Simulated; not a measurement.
The calculation used DFT PBE, scalar-relativistic, plane waves, PAW. All cells share a 420 eV cutoff and Γ-centred k meshes spaced at most about 0.3 Å⁻¹ (about 0.25 or finer for metals, 2π included). No spin polarisation.

Temperature and zero-point effects are left out.

Compare these two cells of CdCuO₅, each relaxed at this level.

A.

```xyz
14
Lattice="6.2618 0.0000 0.0000 0.0000 6.2618 0.0000 0.0000 0.0000 3.8776" Properties=species:S:1:pos:R:3 pbc="T T T"
Cd    3.1309    3.1309    0.0000
Cd    0.0000    0.0000    0.0000
Cu    0.0000    3.1309    2.5422
Cu    3.1309    0.0000    1.3353
O     1.3937    1.7372    2.5944
O     4.8682    4.5246    2.5944
O     4.8682    1.7372    2.5944
O     1.3937    4.5246    2.5944
O     0.0000    3.1309    0.5670
O     4.5246    4.8682    1.2831
O     4.5246    1.3937    1.2831
O     1.7372    1.3937    1.2831
O     1.7372    4.8682    1.2831
O     3.1309    0.0000    3.3105
```

B.

```xyz
7
Lattice="3.1129 0.0000 0.0000 0.0000 3.1129 0.0000 0.0000 0.0000 8.8219" Properties=species:S:1:pos:R:3 pbc="T T T"
Cd    0.0000    0.0000    0.0203
Cu    1.5564    1.5564    2.4293
O     1.5564    1.5564    0.4272
O     1.5564    1.5564    4.2186
O     0.0000    0.0000    4.9502
O     0.0000    0.0000    6.1684
O     0.0000    0.0000    2.3408
```

Problem. Which form is favoured at zero pressure, and by what margin per atom?

Solution. A is lower, by 68 meV/atom. A has space group P4/nmm (No. 129), 10.9 Å³/atom and no gap on its mesh; B has space group P4mm (No. 99), 12.2 Å³/atom and no gap. Counting O atoms around Cd and Cu (those within 1.25 times the shortest such distance or 1.15 times the sum of covalent radii, 1.27 where that leaves under three; a plus sign parts nearer from farther groups; the shortest distance is added where it exceeds 1.18 times the sum of covalent radii), A has Cd 8+4 from 2.6 Å, Cu 6 and B has Cd 5+1, Cu 1+1+4. A and B both hold O–O pairs. In A, Cd has 8 O at 2.57 Å and 4 O at 3.18 Å; Cu is surrounded by 6 O at 1.90–1.98 Å; O on a site of symmetry m is surrounded by 1 O at 1.40 Å, 1 Cu at 1.97 Å, 2 O at 2.56–2.61 Å, 2 Cd at 2.57 Å and 1 O at 2.70 Å; 1 more site not described. In B, Cd is surrounded by 5 O at 2.24–2.32 Å and 1 O at 2.67 Å; Cu has 1 O at 1.79 Å, 1 O at 2.00 Å and 4 O at 2.20 Å; around O on its first site lie 1 Cu at 2.00 Å and 4 Cd at 2.24 Å; 4 more sites not described. Both come from invented guesses. The lowest form computed isn't among them: it has space group Cmmm (No. 65), 21.0 Å³/atom and lies 25 meV/atom below the best shown.

No dispersion correction is applied, so the spacing and binding between layers, chains or molecules are poorly described (P4mm), and this can change margins and order among such cells. In such compounds of Cu a zero gap at this level may well be an artefact, since no Hubbard U is applied. In P4mm an odd number of electrons in the primitive cell allows no gap without spin; a larger cell or a magnetic state could open one. A magnetic state wasn't ruled out in cells without spin, among them P4/nmm, P4mm. Cells relaxed within their symmetry can be saddle points. Some structure types and database cells were kept out of the candidates from the start, so a known form may be missing.
